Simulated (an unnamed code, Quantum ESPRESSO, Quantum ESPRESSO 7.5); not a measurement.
# Band line-up of the AlN/GaN(110) superlattice, 5 + 5 layers, a = 4.385 Å

Aim: valence and conduction offsets of the AlN/GaN(110) superlattice, 5 + 5 layers, a = 4.385 Å from the line-up of mean potentials.

Method: plane-wave DFT, LDA, GBRV ultrasoft pseudopotentials (cross-check by the unnamed code with PAW datasets), in Quantum ESPRESSO 7.5.

This is a report of a sequence of runs, with most program output left out.

## 1. Set-up

The cell holds 20 atoms: 5 Al, 10 N and 5 Ga. Its edges and angles: a = 4.385 Å, b = 3.101 Å, c = 15.503 Å, α = 90.0°, β = 90.0°, γ = 90.0°. Regions: AlN, 10 atoms (5 Al and 5 N); GaN, 10 atoms (5 Ga and 5 N). The structure's axis is c.

Structure file:

```cif
data_structure
_symmetry_space_group_name_H-M 'P 1'
_symmetry_Int_Tables_number 1
_cell_length_a 4.3850
_cell_length_b 3.1007
_cell_length_c 15.5033
_cell_angle_alpha 90.000
_cell_angle_beta 90.000
_cell_angle_gamma 90.000
_cell_volume 210.79
loop_
_atom_site_label
_atom_site_type_symbol
_atom_site_fract_x
_atom_site_fract_y
_atom_site_fract_z
_atom_site_occupancy
Al1 Al 0.00000 0.00000 0.00000 1
N2 N 0.25000 0.50000 0.00000 1
Al3 Al 0.50000 0.50000 0.10000 1
N4 N 0.75000 0.00000 0.10000 1
Al5 Al 0.00000 0.00000 0.20000 1
N6 N 0.25000 0.50000 0.20000 1
Al7 Al 0.50000 0.50000 0.30000 1
N8 N 0.75000 0.00000 0.30000 1
Al9 Al 0.00000 0.00000 0.40000 1
N10 N 0.25000 0.50000 0.40000 1
Ga11 Ga 0.50000 0.50000 0.50000 1
N12 N 0.75000 0.00000 0.50000 1
Ga13 Ga 0.00000 0.00000 0.60000 1
N14 N 0.25000 0.50000 0.60000 1
Ga15 Ga 0.50000 0.50000 0.70000 1
N16 N 0.75000 0.00000 0.70000 1
Ga17 Ga 0.00000 0.00000 0.80000 1
N18 N 0.25000 0.50000 0.80000 1
Ga19 Ga 0.50000 0.50000 0.90000 1
N20 N 0.75000 0.00000 0.90000 1
```

## 2. The superlattice in the unnamed code, atoms held

The atoms stay on the ideal cubic sites, so that each half of the superlattice is the very crystal whose bulk edges are computed below.

Input file input.yaml:

```yaml
crystal:
  lattice:
    - [4.385, 0.0, 0.0]
    - [0.0, 3.1006632355, 0.0]
    - [0.0, 0.0, 15.5033161775]
  atoms:
    - { symbol: Al, position: [0.0, 0.0, 0.0] }
    - { symbol: "N", position: [0.25, 0.5, 0.0] }
    - { symbol: Al, position: [0.5, 0.5, 0.1] }
    - { symbol: "N", position: [0.75, 0.0, 0.1] }
    - { symbol: Al, position: [0.0, 0.0, 0.2] }
    - { symbol: "N", position: [0.25, 0.5, 0.2] }
    - { symbol: Al, position: [0.5, 0.5, 0.3] }
    - { symbol: "N", position: [0.75, 0.0, 0.3] }
    - { symbol: Al, position: [0.0, 0.0, 0.4] }
    - { symbol: "N", position: [0.25, 0.5, 0.4] }
    - { symbol: Ga, position: [0.5, 0.5, 0.5] }
    - { symbol: "N", position: [0.75, 0.0, 0.5] }
    - { symbol: Ga, position: [0.0, 0.0, 0.6] }
    - { symbol: "N", position: [0.25, 0.5, 0.6] }
    - { symbol: Ga, position: [0.5, 0.5, 0.7] }
    - { symbol: "N", position: [0.75, 0.0, 0.7] }
    - { symbol: Ga, position: [0.0, 0.0, 0.8] }
    - { symbol: "N", position: [0.25, 0.5, 0.8] }
    - { symbol: Ga, position: [0.5, 0.5, 0.9] }
    - { symbol: "N", position: [0.75, 0.0, 0.9] }
kpoints:
  mp_grid: { grid: [6, 8, 1] }
hamiltonian:
  xc: lda
scf:
  occupations: { method: fermi_dirac, width: 0.02 }
  convergence: { dr2_threshold: 1.0e-08 }
output:
  eigenvalues: true
  write_potential: true
  write_density: true
  volumetric_format: npy
checkpoint:
  write: relax.run
  compress: false
  write_wavefunctions: false
```

Started as:

```console
$ dft run input.yaml --threads 2 --pin off --max-ram 4096MiB --backend cpu --events-out ev --progress --plain --runs-dir out
```

Elapsed: 45 s, on 2 threads of Arm Neoverse N1, shared host; peak memory 0.6 GiB.

Read from the output:

- free energy: -24859.2189 eV
- Fermi energy: 10.32 eV
- gap by band count: 2.728 eV
- symmetry operations: 4

## 3. SCF with pw.x of bulk AlN

Each bulk is run alone at the common lattice constant, to place its band edges against its own mean potential.

Level of this step: plane-wave DFT, LDA, GBRV ultrasoft pseudopotentials (Quantum ESPRESSO 7.5).

System of this step: AlN, zinc blende at a = 4.385 Å. The structure is cubic, space group F-43m (No. 216). Conventional cell: a = 4.385 Å, b = 4.385 Å, c = 4.385 Å, α = 90.00°, β = 90.00°, γ = 90.00°. Al has 4 N at 1.90 Å nearest. N has 4 Al at 1.90 Å nearest. Farther neighbours and most contacts between anions are not listed.

Input file a.in:

```
&control
  prefix = 'a'
  outdir = './out'
  pseudo_dir = './pseudo'
  calculation = 'scf'
  tprnfor = .true.
/
&system
  ibrav = 0
  nat = 4
  ntyp = 2
  ecutwfc = 40
  ecutrho = 200
  occupations = 'smearing'
  smearing = 'fd'
  degauss = 0.002
/
&electrons
  conv_thr = 1e-07
  mixing_beta = 0.5
  electron_maxstep = 120
/
ATOMIC_SPECIES
  Al  26.9815  al_lda_v1.uspp.F.UPF
  N   14.0070  n_lda_v1.2.uspp.F.UPF
CELL_PARAMETERS angstrom
  4.38500000000000 0.00000000000000 0.00000000000000
  0.00000000000000 3.10066323550301 0.00000000000000
  0.00000000000000 0.00000000000000 3.10066323550301
ATOMIC_POSITIONS crystal
  Al  0.000000000000 0.000000000000 0.000000000000
  N   0.250000000000 0.500000000000 0.000000000000
  Al  0.500000000000 0.500000000000 0.500000000000
  N   0.750000000000 0.000000000000 0.500000000000
K_POINTS automatic
  6 8 8 0 0 0
```

Started as:

```console
$ OMP_NUM_THREADS=1 mpirun -n 2 pw.x -nk 2 -in a.in > a.out
```

Read from the output:

| Quantity | Value |
| --- | --- |
| free energy | -735.2357 eV |
| Fermi energy | 8.626 eV |

The run needed 9 iterations to bring the estimated error under 1e-07 Ry.

## 4. Band structure of bulk AlN

The density is frozen and the levels are solved along a path.

a.bands.in is the input of step 3 with these lines changed:

```diff
@@ -1,7 +1,6 @@
 &control
-  prefix = 'a'
+  prefix = 'a.bands'
   outdir = './out'
   pseudo_dir = './pseudo'
-  calculation = 'scf'
-  tprnfor = .true.
+  calculation = 'bands'
 /
@@ -16,2 +15,3 @@
   degauss = 0.002
+  nbnd = 16
 /
@@ -34,3 +34,9 @@
   N   0.750000000000 0.000000000000 0.500000000000
-K_POINTS automatic
-  6 8 8 0 0 0
+K_POINTS crystal_b
+6
+  0.0000000000 0.0000000000 0.0000000000 20
+  1.0000000000 0.0000000000 0.0000000000 1
+  0.0000000000 0.0000000000 0.0000000000 20
+  0.5000000000 0.0000000000 0.5000000000 1
+  0.0000000000 0.0000000000 0.0000000000 20
+  0.0000000000 0.5000000000 0.5000000000 1
```

Started as:

```console
$ cp -r out/a.save out/a.bands.save
$ cp out/a.xml out/a.bands.xml
$ OMP_NUM_THREADS=1 mpirun -n 2 pw.x -nk 2 -in a.bands.in > a.bands.out
```

Numbers from this step:

```
valence top, on the run's zero       : 6.548 eV
conduction bottom, on the run's zero : 9.763 eV
gap by band count                    : 3.216 eV
```

Band numbers count within the set of bands kept for display; the cell holds two formula units, so the X point along 001 folds onto the zone centre. Electronic bands along the path, in eV, zero at the Fermi level, which the smearing puts inside the gap; v1 is the highest filled band, c1 the lowest empty one:

```csv
point,v4,v3,v2,v1,c1,c2,c3,c4
L,-2.58,-2.58,-2.58,-2.58,5.02,5.02,7.58,7.58
halfway,-4.46,-3.31,-2.35,-2.35,3.67,4.20,7.59,8.53
Γ,-3.91,-2.08,-2.08,-2.08,1.14,2.02,6.19,10.03
halfway,-4.96,-4.84,-3.09,-3.09,3.74,3.86,7.77,9.08
X,-3.91,-3.91,-3.91,-3.91,1.14,1.14,6.19,6.19
```

## 5. Potential by pp.x of bulk AlN

plot_num = 11 writes the bare and Hartree potential, whose mean serves as the common reference.

Input file a.pot.in:

```
&inputpp
  prefix = 'a'
  outdir = './out'
  filplot = 'a.pot.dat'
  plot_num = 11
/
```

Started as:

```console
$ OMP_NUM_THREADS=1 mpirun -n 2 pp.x -in a.pot.in > a.pot.out
```

Electrostatic potential energy of an electron; zero at the Fermi level, which the smearing puts inside the gap. The potential energy, planar mean by z:

z (Å), potential energy, planar mean (eV) and a bar from the least value:
```
     0.00      -12.3 
     0.11      -11.6 ##
     0.23      -10.0 #######
     0.46       -5.6 #####################
     0.57       -4.0 ##########################
     0.69       -3.1 #############################
     0.80       -2.9 ##############################
     1.03       -4.8 ########################
     1.15       -6.7 ##################
     1.26       -8.9 ###########
     1.38      -10.9 ####
     1.61      -12.1 #
     1.72      -10.9 ####
     1.84       -8.9 ###########
     1.95       -6.7 ##################
     2.18       -3.5 ############################
     2.30       -2.9 ##############################
     2.41       -3.1 #############################
     2.53       -4.0 ##########################
     2.76       -7.8 ##############
     2.87      -10.0 #######
     2.99      -11.6 ##
```

## 6. Macroscopic average of bulk AlN

A running mean over one period damps the atomic wiggles and leaves the mean of this pseudopotential's potential.

Input file a.avg.in:

```
1
a.pot.dat
1.0
40
3
5.8594043198
```

Started as:

```console
$ OMP_NUM_THREADS=1 average.x < a.avg.in > a.avg.out
```

This step gave:

| Quantity | Value |
| --- | --- |
| average.x's running mean over the crystal, on the run's own zero | 1.360 eV |
| mean potential by an exact Fourier window over the crystal, on the run's own zero | 1.360 eV |

Electrostatic potential energy of an electron; zero at the Fermi level, which the smearing puts inside the gap; window 3.1007 Å. The potential energy, running mean by z:

z (Å), potential energy, running mean (eV) and a bar from the least value:
```
     0.00      -7.14 ##############################
     0.08      -7.14 #############################
     0.16      -7.17 ##########################
     0.23      -7.20 #######################
     0.31      -7.23 ##################
     0.39      -7.27 #############
     0.47      -7.31 #########
     0.54      -7.34 #####
     0.62      -7.36 ##
     0.70      -7.37 #
     0.85      -7.37 #
     0.93      -7.36 ##
     1.01      -7.34 #####
     1.09      -7.31 #########
     1.16      -7.27 #############
     1.24      -7.23 ##################
     1.32      -7.20 #######################
     1.40      -7.17 ##########################
     1.47      -7.14 #############################
     1.55      -7.14 ##############################
     1.63      -7.14 #############################
     1.71      -7.17 ##########################
     1.78      -7.20 #######################
     1.86      -7.23 ##################
     1.94      -7.27 #############
     2.02      -7.31 #########
     2.09      -7.34 #####
     2.17      -7.36 ##
     2.33      -7.38 
     2.40      -7.37 #
     2.48      -7.36 ##
     2.56      -7.34 #####
     2.64      -7.31 #########
     2.71      -7.27 #############
     2.79      -7.23 ##################
     2.87      -7.20 #######################
     2.95      -7.17 ##########################
     3.02      -7.14 #############################
```

In a crystal the running mean should be flat; that of average.x keeps a ripple of 0.24 eV. The line-up therefore uses an exact Fourier window on the same potential.

## 7. Self-consistent run of bulk GaN

System of this step: GaN, zinc blende at a = 4.385 Å. It takes space group F-43m (No. 216, cubic). Conventional cell: a = 4.385 Å, b = 4.385 Å, c = 4.385 Å, α = 90.00°, β = 90.00°, γ = 90.00°. Nearest to Ga lie 4 N at 1.90 Å. N has 4 Ga at 1.90 Å nearest. Farther neighbours and most contacts between anions are not listed.

Input file b.in:

```
&control
  prefix = 'b'
  outdir = './out'
  pseudo_dir = './pseudo'
  calculation = 'scf'
  tprnfor = .true.
/
&system
  ibrav = 0
  nat = 4
  ntyp = 2
  ecutwfc = 40
  ecutrho = 200
  occupations = 'smearing'
  smearing = 'fd'
  degauss = 0.002
/
&electrons
  conv_thr = 1e-07
  mixing_beta = 0.5
  electron_maxstep = 120
/
ATOMIC_SPECIES
  Ga  69.7230  ga_lda_v1.4.uspp.F.UPF
  N   14.0070  n_lda_v1.2.uspp.F.UPF
CELL_PARAMETERS angstrom
  4.38500000000000 0.00000000000000 0.00000000000000
  0.00000000000000 3.10066323550301 0.00000000000000
  0.00000000000000 0.00000000000000 3.10066323550301
ATOMIC_POSITIONS crystal
  Ga  0.000000000000 0.000000000000 0.000000000000
  N   0.250000000000 0.500000000000 0.000000000000
  Ga  0.500000000000 0.500000000000 0.500000000000
  N   0.750000000000 0.000000000000 0.500000000000
K_POINTS automatic
  6 8 8 0 0 0
```

Started as:

```console
$ OMP_NUM_THREADS=1 mpirun -n 2 pw.x -nk 2 -in b.in > b.out
```

Read from the output:

| Item | Value |
| --- | --- |
| free energy | -11842.6798 eV |
| Fermi energy | 12.78 eV |

## 8. Band structure of bulk GaN

b.bands.in is the input of step 7 with these lines changed:

```diff
@@ -1,7 +1,6 @@
 &control
-  prefix = 'b'
+  prefix = 'b.bands'
   outdir = './out'
   pseudo_dir = './pseudo'
-  calculation = 'scf'
-  tprnfor = .true.
+  calculation = 'bands'
 /
@@ -16,2 +15,3 @@
   degauss = 0.002
+  nbnd = 32
 /
@@ -34,3 +34,9 @@
   N   0.750000000000 0.000000000000 0.500000000000
-K_POINTS automatic
-  6 8 8 0 0 0
+K_POINTS crystal_b
+6
+  0.0000000000 0.0000000000 0.0000000000 20
+  1.0000000000 0.0000000000 0.0000000000 1
+  0.0000000000 0.0000000000 0.0000000000 20
+  0.5000000000 0.0000000000 0.5000000000 1
+  0.0000000000 0.0000000000 0.0000000000 20
+  0.0000000000 0.5000000000 0.5000000000 1
```

Started as:

```console
$ cp -r out/b.save out/b.bands.save
$ cp out/b.xml out/b.bands.xml
$ OMP_NUM_THREADS=1 mpirun -n 2 pw.x -nk 2 -in b.bands.in > b.bands.out
```

This step gave:

```
valence top, on the run's zero       : 11.88 eV
conduction bottom, on the run's zero : 14.16 eV
gap by band count                    : 2.271 eV
```

Band numbers count within the set of bands kept for display; the cell holds two formula units, so the X point along 001 folds onto the zone centre. Electronic bands along the path, in eV, zero at the Fermi level, which the smearing puts inside the gap; v1 is the highest filled band, c1 the lowest empty one:

```csv
point,v4,v3,v2,v1,c1,c2,c3,c4
L,-1.99,-1.99,-1.99,-1.99,4.20,4.20,8.10,8.10
halfway,-4.32,-3.04,-1.48,-1.48,3.63,4.59,7.25,8.18
Γ,-3.94,-0.89,-0.89,-0.89,1.38,2.39,6.03,9.74
halfway,-5.01,-4.34,-2.57,-2.57,3.91,5.38,6.87,8.16
X,-3.94,-3.94,-3.94,-3.94,2.39,2.39,6.03,6.03
```

## 9. Potential by pp.x of bulk GaN

Input file b.pot.in:

```
&inputpp
  prefix = 'b'
  outdir = './out'
  filplot = 'b.pot.dat'
  plot_num = 11
/
```

Started as:

```console
$ OMP_NUM_THREADS=1 mpirun -n 2 pp.x -in b.pot.in > b.pot.out
```

## 10. Planar and running averages of bulk GaN

Input file b.avg.in:

```
1
b.pot.dat
1.0
40
3
5.8594043198
```

Started as:

```console
$ OMP_NUM_THREADS=1 average.x < b.avg.in > b.avg.out
```

Numbers from this step:

```
average.x's running mean over the crystal, on the run's own zero                  : 5.203 eV
mean potential by an exact Fourier window over the crystal, on the run's own zero : 5.203 eV
```

In a crystal the running mean should be flat; that of average.x keeps a ripple of 0.25 eV. The line-up therefore uses an exact Fourier window on the same potential.

## 11. Ground state of the superlattice

The superlattice gives the step of the mean potential between the two crystals; (110) layers are neutral, so no field builds up.

System of this step: AlN/GaN(110) superlattice, 5 + 5 layers, a = 4.385 Å. The cell holds 20 atoms: 5 Al, 10 N and 5 Ga. Its edges and angles: a = 4.385 Å, b = 3.101 Å, c = 15.503 Å, α = 90.0°, β = 90.0°, γ = 90.0°. Regions: AlN, 10 atoms (5 Al and 5 N); GaN, 10 atoms (5 Ga and 5 N). The structure's axis is c.

Input file ab.in:

```
&control
  prefix = 'ab'
  outdir = './out'
  pseudo_dir = './pseudo'
  calculation = 'scf'
  tprnfor = .true.
/
&system
  ibrav = 0
  nat = 20
  ntyp = 3
  ecutwfc = 40
  ecutrho = 200
  occupations = 'smearing'
  smearing = 'fd'
  degauss = 0.002
/
&electrons
  conv_thr = 1e-07
  mixing_beta = 0.5
  electron_maxstep = 120
/
ATOMIC_SPECIES
  Al  26.9815  al_lda_v1.uspp.F.UPF
  N   14.0070  n_lda_v1.2.uspp.F.UPF
  Ga  69.7230  ga_lda_v1.4.uspp.F.UPF
CELL_PARAMETERS angstrom
  4.38500000000000 0.00000000000000 0.00000000000000
  0.00000000000000 3.10066323550000 0.00000000000000
  0.00000000000000 0.00000000000000 15.50331617750000
ATOMIC_POSITIONS crystal
  Al  0.000000000000 0.000000000000 0.000000000000
  N   0.250000000000 0.500000000000 0.000000000000
  Al  0.500000000000 0.500000000000 0.100000000000
  N   0.750000000000 0.000000000000 0.100000000000
  Al  0.000000000000 0.000000000000 0.200000000000
  N   0.250000000000 0.500000000000 0.200000000000
  Al  0.500000000000 0.500000000000 0.300000000000
  N   0.750000000000 0.000000000000 0.300000000000
  Al  0.000000000000 0.000000000000 0.400000000000
  N   0.250000000000 0.500000000000 0.400000000000
  Ga  0.500000000000 0.500000000000 0.500000000000
  N   0.750000000000 0.000000000000 0.500000000000
  Ga  0.000000000000 0.000000000000 0.600000000000
  N   0.250000000000 0.500000000000 0.600000000000
  Ga  0.500000000000 0.500000000000 0.700000000000
  N   0.750000000000 0.000000000000 0.700000000000
  Ga  0.000000000000 0.000000000000 0.800000000000
  N   0.250000000000 0.500000000000 0.800000000000
  Ga  0.500000000000 0.500000000000 0.900000000000
  N   0.750000000000 0.000000000000 0.900000000000
K_POINTS automatic
  6 8 1 0 0 0
```

Started as:

```console
$ OMP_NUM_THREADS=1 mpirun -n 2 pw.x -nk 2 -in ab.in > ab.out
```

Read from the output:

```
free energy  : -31444.7459 eV
Fermi energy : 10.98 eV
```

The run needed 19 iterations to bring the estimated error under 1e-07 Ry; the largest force on any atom, held or free, is 0.98 eV/Å.

## 12. Potential by pp.x of the superlattice

Input file ab.pot.in:

```
&inputpp
  prefix = 'ab'
  outdir = './out'
  filplot = 'ab.pot.dat'
  plot_num = 11
/
```

Started as:

```console
$ OMP_NUM_THREADS=1 mpirun -n 2 pp.x -in ab.pot.in > ab.pot.out
```

Electrostatic potential energy in the ca plane at fractional y = 0.000, with atoms of Al and N and Ga within 0.2 Å of it. With pseudopotentials it is smooth inside the atoms' cores, unlike the true potential.

Values in eV, 7 rows by 16 columns, each cell a mean:
```
-33 -13 -17 -39 -13 -13 -41 -13 -13 -43 -20 -14 -35 -28 -14 -23
 -5 -55 -17  -5 -43 -30  -5 -29 -44  -6 -16 -57  -6  -7 -61  -8
  2 -18  -3   2 -13  -8   2  -8 -14   2  -2 -19   2   1 -20   0
  3   1   2   3   1   1   3   2   1   3   2   1   3   2   1   2
  1   1   1   1   1   1   1   1   1   1   1   1   1   1   1   1
-12   0  -5 -14  -1  -3 -15  -3  -1 -16  -6   0 -13  -9   0  -8
-43  -2 -20 -51  -6 -11 -54 -12  -5 -52 -24  -2 -44 -35  -1 -31
```
Columns run along c (15.5 Å; values clipped at the 3rd and 97th percentile), rows up along a (4.4 Å). Atoms in or near the plane, at fractional coordinates: Al at (0.00, 0.00), N at (0.10, 0.75), Al at (0.20, 0.00), N at (0.30, 0.75), Al at (0.40, 0.00), N at (0.50, 0.75), Ga at (0.60, 0.00), N at (0.70, 0.75), Ga at (0.80, 0.00), N at (0.90, 0.75).

## 13. Macroscopic average of the superlattice

Input file ab.avg.in:

```
1
ab.pot.dat
1.0
200
3
5.8594043198
```

Started as:

```console
$ OMP_NUM_THREADS=1 average.x < ab.avg.in > ab.avg.out
```

Numbers from this step:

| Property | Result |
| --- | --- |
| average.x's running mean in the AlN layers, on the run's own zero | 3.547 eV |
| slope of the running mean in the AlN layers | 1.79e-4 eV/Å |
| mean potential by an exact Fourier window in the AlN layers, on the run's own zero | 3.547 eV |
| average.x's running mean in the GaN layers, on the run's own zero | 3.014 eV |
| slope of the running mean in the GaN layers | -3.02e-4 eV/Å |
| mean potential by an exact Fourier window in the GaN layers, on the run's own zero | 3.014 eV |

The potential energy, running mean oscillates, so the rows of the table below give means over windows of 1.55 Å about each position, cut where the curve ends. Its maxima inside the range that stand out by 2 % of the span (Å: eV): 1.6: -7.30, 3.1: -7.31, 4.7: -7.30, 6.1: -7.42, 7.7: -7.70, 9.3: -7.84, 10.9: -7.84, 12.4: -7.84, 14.0: -7.70. Its minima: 0.8: -7.53, 2.3: -7.55, 3.9: -7.55, 5.4: -7.53, 7.0: -7.82, 8.5: -8.10, 10.1: -8.09, 11.6: -8.09, 13.2: -8.10, 14.7: -7.82.

Electrostatic potential energy of an electron; zero at the Fermi level; window 3.1007 Å. The potential energy, running mean by z; means over each step:

```
z (Å)  potential energy, running mean (eV)
 0.78                                -7.45
 2.33                                -7.43
 3.88                                -7.43
 5.43                                -7.45
 6.98                                -7.70
 8.53                                -7.95
10.08                                -7.97
11.63                                -7.97
13.18                                -7.95
14.73                                -7.71
```

(Part 1 of 2 ends here.)

[Logs are printed without paths, hosts, clocks, repeated set-up lines and the standing remarks that a program may print on its own settings, such as how far it seeks lower states.]

[Hosts, paths, dates, database ids (printed as entryN), source tags and the programs' standing remarks are cut or masked in the printed files.]

[Maps of the electrostatic potential energy from the unnamed code leave out the sawtooth potential of an applied field or a dipole correction, so their vacuum need not be flat; planar profiles and work functions include it.]
